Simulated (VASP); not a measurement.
# MgTe in VASP: one cell, several levels of theory

What does VASP give for MgTe (rocksalt), the cell held fixed? Runs: PBE, r2SCAN. The results are then set beside those of the unnamed code for the same cell. This is a trial cell built on a prototype, not taken from a measured structure, and it needn't be the compound's ground state.

The runs shown are made with VASP 6.6.1. PAW datasets, plane waves. Spin-unpolarised throughout. Whether this structure exists isn't addressed.

**1. Starting point**

The cell comes from an earlier relaxation with r2SCAN in another program.

It is cubic, Fm-3m (No. 225); conventional cell a = 5.951 Å, 26.34 Å³ an atom. Near Mg stand 6 Te at 2.98 Å; near Te stand 6 Mg at 2.98 Å.

As a file:

```xyz
2
Lattice="0.0000 2.9754 2.9754 2.9754 0.0000 2.9754 2.9754 2.9754 0.0000" Properties=species:S:1:pos:R:3 pbc="T T T"
Mg    0.0000    0.0000    0.0000
Te    2.9754    2.9754    2.9754
```

**2. Single point with PBE**

INCAR reads:

```
ENCUT = 520.000000
SIGMA = 0.020000
EDIFF = 1.00e-07
GGA = PE
PREC = Accurate
IBRION = -1
ISIF = 2
ISMEAR = -1
NBANDS = 11
NELM = 120
NSW = 0
LASPH = .TRUE.
LCHARG = .TRUE.
LELF = .TRUE.
LWAVE = .FALSE.
LREAL = .FALSE.
```

KPOINTS reads:

```
KPOINTS created by Atomic Simulation Environment
0
Gamma
8 8 8
0 0 0
```

KPOINTS_OPT reads:

```
special points
8
Reciprocal
0.0000000000 0.0000000000 0.0000000000 1
0.5000000000 0.0000000000 0.5000000000 1
0.6250000000 0.2500000000 0.6250000000 1
0.3750000000 0.3750000000 0.7500000000 1
0.5000000000 0.5000000000 0.5000000000 1
0.5000000000 0.2500000000 0.7500000000 1
-0.0703120000 0.0000000000 0.0703130000 1
0.0000000000 0.5000000000 0.5000000000 1
```

POSCAR reads:

```
Mg Te
 1.0000000000000000
     0.0000000000000000    2.9754042787118458    2.9754042787118458
     2.9754042787118458   -0.0000000000000000    2.9754042787118458
     2.9754042787118458    2.9754042787118458    0.0000000000000000
 Mg  Te
   1   1
Cartesian
  0.0000000000000000 -0.0000000000000000 -0.0000000000000000
  2.9754042787118462  2.9754042787118462  2.9754042787118462
```

The run uses the recommended PBE PAW datasets (8 valence electrons a neutral cell).

Command:

```bash
$ mpirun -np 1 vasp_std
```

Printed to the terminal (iteration lines stand in OSZICAR):

```text
POSCAR found type information on POSCAR MgTe
 POSCAR found :  2 types and       2 ions
 LDA part: xc-table for (Slater+PW92), standard interpolation
 POSCAR, INCAR and KPOINTS ok, starting setup
 FFT: planning ... GRIDC
 FFT: planning ... GRID_SOFT
 FFT: planning ... GRID
 WAVECAR not read
 entering main loop
 Start KPOINTS_OPT (optional k-point list driver)
k-point batch [1-8\8]
```

OSZICAR:

```text
N       E                     dE             d eps       ncg     rms          rms(c)
DAV:   1     0.205211507116E+02    0.20521E+02   -0.31762E+03   654   0.571E+02
DAV:   2    -0.531548409581E+01   -0.25837E+02   -0.24771E+02   798   0.818E+01
DAV:   3    -0.647054512783E+01   -0.11551E+01   -0.11534E+01   807   0.191E+01
DAV:   4    -0.648176516308E+01   -0.11220E-01   -0.11220E-01   746   0.222E+00
DAV:   5    -0.648196276947E+01   -0.19761E-03   -0.19761E-03   755   0.277E-01    0.324E+00
DAV:   6    -0.631249754402E+01    0.16947E+00   -0.24432E-01   689   0.175E+00    0.214E+00
DAV:   7    -0.627403863180E+01    0.38459E-01   -0.18338E-01   707   0.159E+00    0.868E-01
DAV:   8    -0.627336339670E+01    0.67524E-03   -0.87226E-03   700   0.459E-01    0.183E-01
DAV:   9    -0.627338225193E+01   -0.18855E-04   -0.28087E-04   730   0.986E-02    0.717E-02
DAV:  10    -0.627338543962E+01   -0.31877E-05   -0.25325E-05   719   0.254E-02    0.133E-02
DAV:  11    -0.627338633882E+01   -0.89920E-06   -0.37527E-06   756   0.102E-02    0.134E-02
DAV:  12    -0.627338571832E+01    0.62050E-06   -0.12736E-07   722   0.212E-03    0.389E-03
DAV:  13    -0.627338563767E+01    0.80650E-07   -0.24674E-07   643   0.176E-03
   1 F= -.62733856E+01 E0= -.62733856E+01  d E =-.170508E-06
       N       E                     dE             ncg
DAV:   1     0.648186748444E+03   -0.12164E+04      176
DAV:   2     0.456020754554E+03   -0.19217E+03      210
DAV:   3     0.447919109935E+03   -0.81016E+01      245
DAV:   4     0.447857150021E+03   -0.61960E-01      222
DAV:   5     0.447856196671E+03   -0.95335E-03      216
DAV:   6     0.447856170316E+03   -0.26355E-04      217
DAV:   7     0.447856169404E+03   -0.91249E-06      222
DAV:   8     0.447856169372E+03   -0.31339E-07      209
```

The lines after F= are the extra pass for the points of KPOINTS_OPT, at fixed density; their E is not a total energy.

Parts of OUTCAR:

```text
k-points           NKPTS =     29   k-points in BZ     NKDIM =     29   number of bands    NBANDS=     11

   NELECT =       8.0000    total number of electrons

   dimension x,y,z NGX =    32 NGY =   32 NGZ =   32
   dimension x,y,z NGXF=    64 NGYF=   64 NGZF=   64

  energy-cutoff  :      520.00
  volume of cell :       52.68
      direct lattice vectors                 reciprocal lattice vectors
     0.000000000  2.975404279  2.975404279    -0.168044391  0.168044391  0.168044391
     2.975404279  0.000000000  2.975404279     0.168044391 -0.168044391  0.168044391
     2.975404279  2.975404279  0.000000000     0.168044391  0.168044391 -0.168044391

 k-points in reciprocal lattice and weights: KPOINTS created by Atomic Simulation Env
   0.00000000  0.00000000  0.00000000       0.002
   0.12500000  0.00000000  0.00000000       0.016
   0.25000000  0.00000000  0.00000000       0.016
   0.37500000  0.00000000  0.00000000       0.016
   0.50000000  0.00000000  0.00000000       0.008
   0.12500000  0.12500000  0.00000000       0.012
   0.25000000  0.12500000  0.00000000       0.047
   0.37500000  0.12500000  0.00000000       0.047
[... 21 more k-points ...]

 E-fermi :   4.7628

 k-point     1 :       0.0000    0.0000    0.0000
  band No.  band energies     occupation
      1      -6.8679      2.00000
      2       4.5383      1.99997
      3       4.5383      1.99997
      4       4.5383      1.99997
      5       6.7074      0.00000
      6      10.5409      0.00000
      7      10.5409      0.00000
      8      10.5409      0.00000
      9      12.7533      0.00000
     10      12.7533      0.00000
     11      12.8699      0.00000

 k-point     2 :       0.1250    0.0000    0.0000
  band No.  band energies     occupation
      1      -6.7393      2.00000
      2       3.3248      2.00000
      3       4.4483      2.00000
      4       4.4483      2.00000
      5       7.5962      0.00000
      6      10.3702      0.00000
      7      10.6964      0.00000
      8      10.6964      0.00000
      9      11.4925      0.00000
     10      11.4925      0.00000
     11      12.4740      0.00000

 k-point     3 :       0.2500    0.0000    0.0000
  band No.  band energies     occupation
      1      -6.3890      2.00000
      2       1.5902      2.00000
      3       4.2564      2.00000
      4       4.2564      2.00000
      5       7.9718      0.00000
      6       9.9033      0.00000
      7       9.9033      0.00000
      8      11.0059      0.00000
      9      12.0138      0.00000
     10      12.2369      0.00000
     11      12.2369      0.00000

 k-point     4 :       0.3750    0.0000    0.0000
  band No.  band energies     occupation
      1      -5.9557      2.00000
      2       0.2385      2.00000
      3       4.0923      2.00000
      4       4.0923      2.00000
      5       7.8023      0.00000
      6       9.2149      0.00000
      7       9.2149      0.00000
      8      10.8039      0.00000
      9      13.4823      0.00000
     10      13.8733      0.00000
     11      13.8733      0.00000

 k-point     5 :       0.5000    0.0000    0.0000
  band No.  band energies     occupation
      1      -5.7375      2.00000
      2      -0.2963      2.00000
      3       4.0307      2.00000
      4       4.0307      2.00000
      5       7.7176      0.00000
      6       8.9774      0.00000
      7       8.9774      0.00000
      8      10.6011      0.00000
      9      14.8208      0.00000
     10      15.6623      0.00000
     11      15.6623      0.00000

 k-point     6 :       0.1250    0.1250    0.0000
  band No.  band energies     occupation
      1      -6.6968      2.00000
      2       3.4042      2.00000
      3       4.1641      2.00000
      4       4.1641      2.00000
      5       7.9949      0.00000
      6       9.6871      0.00000
      7      10.1635      0.00000
      8      11.1998      0.00000
      9      11.1998      0.00000
     10      12.9646      0.00000
     11      13.3015      0.00000

 k-point     7 :       0.2500    0.1250    0.0000
  band No.  band energies     occupation
      1      -6.4206      2.00000
      2       2.0884      2.00000
      3       3.8692      2.00000
      4       3.9727      2.00000
      5       8.2526      0.00000
      6       9.4086      0.00000
      7       9.7764      0.00000
      8      11.0935      0.00000
      9      12.0938      0.00000
     10      13.0094      0.00000
     11      13.1926      0.00000

 k-point     8 :       0.3750    0.1250    0.0000
  band No.  band energies     occupation
      1      -6.0080      2.00000
      2       0.7111      2.00000
      3       3.6430      2.00000
      4       3.7177      2.00000
      5       7.8965      0.00000
      6       9.0711      0.00000
      7      10.2005      0.00000
      8      11.0064      0.00000
      9      12.2026      0.00000
     10      14.2607      0.00000
     11      14.5210      0.00000

 k-point     9 :       0.5000    0.1250    0.0000
  band No.  band energies     occupation
      1      -5.6969      2.00000
      2      -0.0774      2.00000
      3       3.3110      2.00000
      4       3.7673      2.00000
      5       7.8310      0.00000
      6       8.8645      0.00000
      7       9.5662      0.00000
      8      11.9530      0.00000
      9      12.8890      0.00000
     10      15.2464      0.00000
     11      15.7028      0.00000

 k-point    10 :      -0.3750    0.1250    0.0000
  band No.  band energies     occupation
      1      -5.7700      2.00000
      2       0.0928      2.00000
      3       3.1505      2.00000
      4       3.9977      2.00000
      5       8.1654      0.00000
      6       8.8429      0.00000
      7       9.3217      0.00000
      8      12.0136      0.00000
      9      13.2762      0.00000
     10      13.6255      0.00000
     11      15.2852      0.00000

 k-point    11 :      -0.2500    0.1250    0.0000
  band No.  band energies     occupation
      1      -6.1515      2.00000
      2       1.1113      2.00000
      3       3.2592      2.00000
      4       4.3080      2.00000
      5       8.6681      0.00000
      6       9.1867      0.00000
      7       9.5138      0.00000
      8      11.0230      0.00000
      9      11.9780      0.00000
     10      12.9464      0.00000
     11      14.6811      0.00000

 k-point    12 :      -0.1250    0.1250    0.0000
  band No.  band energies     occupation
      1      -6.5363      2.00000
      2       2.4300      2.00000
      3       3.7421      2.00000
      4       4.5138      1.99999
      5       8.4227      0.00000
      6      10.1144      0.00000
      7      10.1523      0.00000
      8      10.1584      0.00000
      9      11.0282      0.00000
     10      12.8050      0.00000
     11      13.3546      0.00000

 k-point    13 :       0.2500    0.2500    0.0000
  band No.  band energies     occupation
      1      -6.2353      2.00000
      2       1.9573      2.00000
      3       3.4636      2.00000
      4       3.4636      2.00000
      5       7.1425      0.00000
      6       8.5897      0.00000
      7      11.0434      0.00000
      8      12.5049      0.00000
      9      12.5049      0.00000
     10      13.5773      0.00000
     11      14.8159      0.00000

 k-point    14 :       0.3750    0.2500    0.0000
  band No.  band energies     occupation
      1      -5.8997      2.00000
      2       1.1287      2.00000
      3       2.9677      2.00000
      4       3.2379      2.00000
      5       6.6212      0.00000
      6       8.7153      0.00000
      7      11.4474      0.00000
      8      11.9186      0.00000
      9      13.5806      0.00000
     10      15.1305      0.00000
     11      15.4692      0.00000

 k-point    15 :       0.5000    0.2500    0.0000
  band No.  band energies     occupation
      1      -5.5875      2.00000
      2       0.4649      2.00000
      3       2.2634      2.00000
      4       3.2645      2.00000
      5       6.6877      0.00000
      6       9.8069      0.00000
      7      11.0181      0.00000
      8      11.4106      0.00000
      9      13.9360      0.00000
     10      15.6704      0.00000
     11      16.0106      0.00000

 k-point    16 :      -0.3750    0.2500    0.0000
  band No.  band energies     occupation
      1      -5.5406      2.00000
      2       0.3839      2.00000
      3       1.8544      2.00000
      4       3.5379      2.00000
      5       7.1159      0.00000
      6      10.3283      0.00000
      7      10.4587      0.00000
      8      12.3412      0.00000
      9      13.1526      0.00000
     10      13.9037      0.00000
     11      14.8406      0.00000

[... the tables of k-points 17 to 29 left out ...]

  Total        0.1723069      0.1723069      0.1723069      0.0000000      0.0000000     -0.0000000
  in kB        5.2401698      5.2401698      5.2401698      0.0000000      0.0000000     -0.0000000
  external PRESSURE =       5.2401698 kB  Pullay stress =       0.0000000 kB

 POSITION                                       TOTAL-FORCE (eV/Angst)
 -----------------------------------------------------------------------------------
      0.00000      0.00000      0.00000        -0.000000     -0.000000     -0.000000
      2.97540      2.97540      2.97540         0.000000      0.000000      0.000000
 -----------------------------------------------------------------------------------
    total drift:                               -0.000000     -0.000000      0.000000

  FREE ENERGIE OF THE ION-ELECTRON SYSTEM (eV)
  ---------------------------------------------------
  free  energy   TOTEN  =        -6.2733856377 eV

  energy  without entropy=       -6.2733854672  energy(sigma->0) =       -6.27338555
```

Hardware: 1 MPI rank of Intel Xeon Platinum 8488C, shared host.

The levels at the points of KPOINTS_OPT are read from vasprun.xml.

Near the gap, in eV above the top of the last filled band v; c is the band after it:

| point | v−1 | v | c | c+1 |
| --- | --- | --- | --- | --- |
| Γ | -0.01 | -0.01 | 2.16 | 6.00 |
| X | -1.82 | -1.82 | 0.43 | 3.10 |
| U | -3.38 | -1.45 | 1.72 | 5.21 |
| K | -3.38 | -1.45 | 1.72 | 5.21 |
| L | -0.51 | -0.51 | 3.17 | 4.43 |
| W | -3.22 | -2.74 | 3.24 | 5.26 |

Gap with PBE: 0.43 eV, valence top at (-0.07, 0.00, 0.07), conduction bottom at X. Least direct gap: 2.17 eV. Pressure: 0.52 GPa; the forces vanish within 0.01 eV/Å.

The maps below are laid out on this run's own conventional cell (a, b, c = 5.951, 5.951, 5.951 Å).

Density in a lattice plane of the grid's cell (edges 5.95 and 5.95 Å, at 0.000 of the third edge), which holds Mg and Te.

Values in e/Å³, 12 rows by 12 columns:
```
 0.03  0.05  0.09  0.17  0.41  0.48  0.23  0.48  0.41  0.17  0.09  0.05
 0.10  0.09  0.07  0.10  0.22  0.41  0.51  0.41  0.22  0.10  0.07  0.09
 0.22  0.17  0.10  0.07  0.10  0.17  0.22  0.17  0.10  0.07  0.10  0.17
 0.51  0.41  0.22  0.10  0.07  0.09  0.10  0.09  0.07  0.10  0.22  0.41
 0.23  0.48  0.41  0.17  0.09  0.05  0.03  0.05  0.09  0.17  0.41  0.48
-0.52  0.23  0.51  0.22  0.10  0.03  0.02  0.03  0.10  0.22  0.51  0.23
 0.23  0.48  0.41  0.17  0.09  0.05  0.03  0.05  0.09  0.17  0.41  0.48
 0.51  0.41  0.22  0.10  0.07  0.09  0.10  0.09  0.07  0.10  0.22  0.41
 0.22  0.17  0.10  0.07  0.10  0.17  0.22  0.17  0.10  0.07  0.10  0.17
 0.10  0.09  0.07  0.10  0.22  0.41  0.51  0.41  0.22  0.10  0.07  0.09
 0.03  0.05  0.09  0.17  0.41  0.48  0.23  0.48  0.41  0.17  0.09  0.05
 0.02  0.03  0.10  0.22  0.51  0.23 -0.52  0.23  0.51  0.22  0.10  0.03
```
Columns run along the first of these edges and rows up along the second, over one cell in 12 and 12 even steps from the bottom left corner. Atoms in the plane (fractional): Mg at (0.00, 0.00), Mg at (0.50, 0.50), Te at (0.00, 0.50), Te at (0.50, 0.00).

ELF in the same plane.

Values, 12 rows by 12 columns:
```
0.06 0.07 0.38 0.73 0.85 0.80 0.72 0.81 0.85 0.73 0.38 0.07
0.60 0.38 0.19 0.35 0.72 0.85 0.88 0.85 0.72 0.35 0.19 0.38
0.84 0.73 0.35 0.13 0.35 0.73 0.84 0.73 0.35 0.13 0.35 0.73
0.88 0.85 0.72 0.35 0.19 0.38 0.60 0.38 0.19 0.35 0.72 0.85
0.72 0.80 0.85 0.73 0.38 0.07 0.06 0.07 0.38 0.73 0.85 0.81
0.42 0.72 0.88 0.84 0.60 0.06 0.00 0.06 0.60 0.84 0.88 0.72
0.72 0.81 0.85 0.73 0.38 0.07 0.06 0.07 0.38 0.73 0.85 0.80
0.88 0.85 0.72 0.35 0.19 0.38 0.60 0.38 0.19 0.35 0.72 0.85
0.84 0.73 0.35 0.13 0.35 0.73 0.84 0.73 0.35 0.13 0.35 0.73
0.60 0.38 0.19 0.35 0.72 0.85 0.88 0.85 0.72 0.35 0.19 0.38
0.06 0.07 0.38 0.73 0.85 0.81 0.72 0.80 0.85 0.73 0.38 0.07
0.00 0.06 0.60 0.84 0.88 0.72 0.42 0.72 0.88 0.84 0.60 0.06
```
Columns run along the first of these edges and rows up along the second, over one cell in 12 and 12 even steps from the bottom left corner. Atoms in the plane (fractional): Mg at (0.00, 0.00), Mg at (0.50, 0.50), Te at (0.00, 0.50), Te at (0.50, 0.00).

Both are smooth fields of the valence electrons: close to the nuclei they are not physical.

The highest ELF values outside the cores: 0.88 on the Te–Mg line, 1.1 Å from Te.

(Continued in part 2 of 2.)

Wall-clock times with 2 atoms in the input: PBE single point, 15 s; r2SCAN single point, 44 s. They ran on one MPI rank of Intel Xeon Platinum 8488C. The times give a sense of scale, and aren't a controlled comparison. The machines were shared with other jobs.
